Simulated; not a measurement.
Computed with an electronic-structure code, DFT PBE, scalar-relativistic, plane waves, PAW. Settings: cutoff 420 eV, Γ-centred meshes spaced at most about 0.3 Å⁻¹, and about 0.25 Å⁻¹ or finer for metals (2π included), Gaussian smearing. No spin polarisation in the final relaxations.

Temperature and zero-point effects are left out. All come from trial cells, and lower structures may exist.

Task: Order these relaxed structures of Ga2BSb3 by energy, lowest first, with the energy over the lowest of them.
1.

```cif
data_structure
_symmetry_space_group_name_H-M 'P3m1'
_symmetry_Int_Tables_number 156
_cell_length_a 4.1707
_cell_length_b 4.1707
_cell_length_c 10.3338
_cell_angle_alpha 90.000
_cell_angle_beta 90.000
_cell_angle_gamma 120.000
_cell_volume 155.67
loop_
_atom_site_label
_atom_site_type_symbol
_atom_site_symmetry_multiplicity
_atom_site_Wyckoff_symbol
_atom_site_fract_x
_atom_site_fract_y
_atom_site_fract_z
_atom_site_occupancy
Ga1 Ga 1 c 0.66667 0.33333 0.32167 1
Ga2 Ga 1 b 0.33333 0.66667 0.67662 1
B1 B 1 a 0.00000 0.00000 0.99586 1
Sb1 Sb 1 c 0.66667 0.33333 0.06266 1
Sb2 Sb 1 b 0.33333 0.66667 0.41918 1
Sb3 Sb 1 a 0.00000 0.00000 0.77401 1
```

2.

```cif
data_structure
_symmetry_space_group_name_H-M 'I-4m2'
_symmetry_Int_Tables_number 119
_cell_length_a 4.1406
_cell_length_b 4.1406
_cell_length_c 18.0109
_cell_angle_alpha 90.000
_cell_angle_beta 90.000
_cell_angle_gamma 90.000
_cell_volume 308.80
loop_
_atom_site_label
_atom_site_type_symbol
_atom_site_symmetry_multiplicity
_atom_site_Wyckoff_symbol
_atom_site_fract_x
_atom_site_fract_y
_atom_site_fract_z
_atom_site_occupancy
Ga1 Ga 4 e 0.50000 0.50000 0.34010 1
B1 B 2 b 0.50000 0.50000 0.00000 1
Sb1 Sb 4 f 0.50000 0.00000 0.43102 1
Sb2 Sb 2 c 0.00000 0.50000 0.25000 1
```

Result: 2 (0 meV/atom), 1 (19 meV/atom). Forms: 2 Ga and B ordered on zinc blende sites, I-4m2; 1 Ga and B ordered on zinc blende sites, P3m1. Counting Sb atoms around B and Ga (those within 1.25 times the shortest such distance or 1.15 times the sum of covalent radii; a plus sign parts nearer from farther groups): cell 2 has Ga 4, B 4; cell 1 has Ga 4, B 1+3. Even the lowest lies +0.14 eV/atom against the elements.

These runs have no spin–orbit coupling, which can matter for Sb. Cells relaxed within their symmetry can be saddle points. Some types were kept out of the candidates beforehand, so the set may lack a known form.

Cost: of two of the runs behind this (PBE cell relaxation; inputs of 6 atoms), the shorter took 3.5 min of wall time and the longer 6.7 min, on one thread of Intel Xeon Platinum 8259CL (Skylake/Cascade Lake). Launch command: `dft run input.yaml --threads 1 --pin off --max-ram 2560MiB --backend cpu --events-out ev --progress --plain --runs-dir out`. The hosts were shared, so the times are rough. The program was a development build.
